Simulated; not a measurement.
NbReSi, a cell with some sites substituted

```
Si Nb Re
1.0
     6.31319   -0.05844   -0.11846
    -0.03468    3.64191   -0.02403
    -0.13492   -0.04611    7.24582
Si Nb Re
4 4 4
Direct
  0.73143 0.23930 0.36875
  0.76303 0.77200 0.87927
  0.24071 0.25156 0.12543
  0.26869 0.73796 0.61692
  0.98210 0.27543 0.67550
  0.52517 0.74726 0.17005
  0.48492 0.24770 0.82649
  0.02440 0.75700 0.32357
  0.36038 0.24310 0.42428
  0.14771 0.74701 0.92942
  0.86053 0.23273 0.06001
  0.64676 0.74711 0.56173
```

Single point with r2SCAN, no spin polarisation. Cutoff 500 eV, PAW datasets, 3×5×3 (shifted by 0, 0.5, 0.5 steps) k mesh, fermi-dirac filling (width 0.1 eV).

**Electronic structure.** It is a metal, with about 8.9 states/eV a cell as the mean within 0.25 eV of the Fermi level, mostly Re d (55 %) and Nb d (31 %).
**Stress.** The pressure is 30.0 GPa (compression positive), so with the atoms held at these fractions the cell would first expand; the forces are large, so a full relaxation may end otherwise. The principal stresses 22.1, 26.9, 40.8 GPa differ, so its shape would change too.
**Formation energy.** -0.26 eV an atom against the elements' usual phases (free molecules for gases, crystals otherwise, with no correction for O₂ or N₂), so it is bound against them; other compounds may still compete. Relaxing would lower it.
**Forces.** The largest is on Si2: 3.42 eV/Å, components (0.15, -2.78, -1.97). It makes 162° with the line to a nearest neighbour, Re11 at 2.18 Å, pointing away from it.
**Charges.** Bader charges in e: Nb +1.17, Re -1.30 to -0.98, Si -0.29 to +0.18. In the mean Nb gives up most and Re takes most.

Origin: a cell with some sites substituted, so it need not be a known compound. Caveats: the k mesh is coarse if the cell is a metal; atoms or cell far from equilibrium.

Time and hardware: the run behind this (12 atoms in its input) took 2.5 min on 2 threads (processor not recorded). The program was a development build.
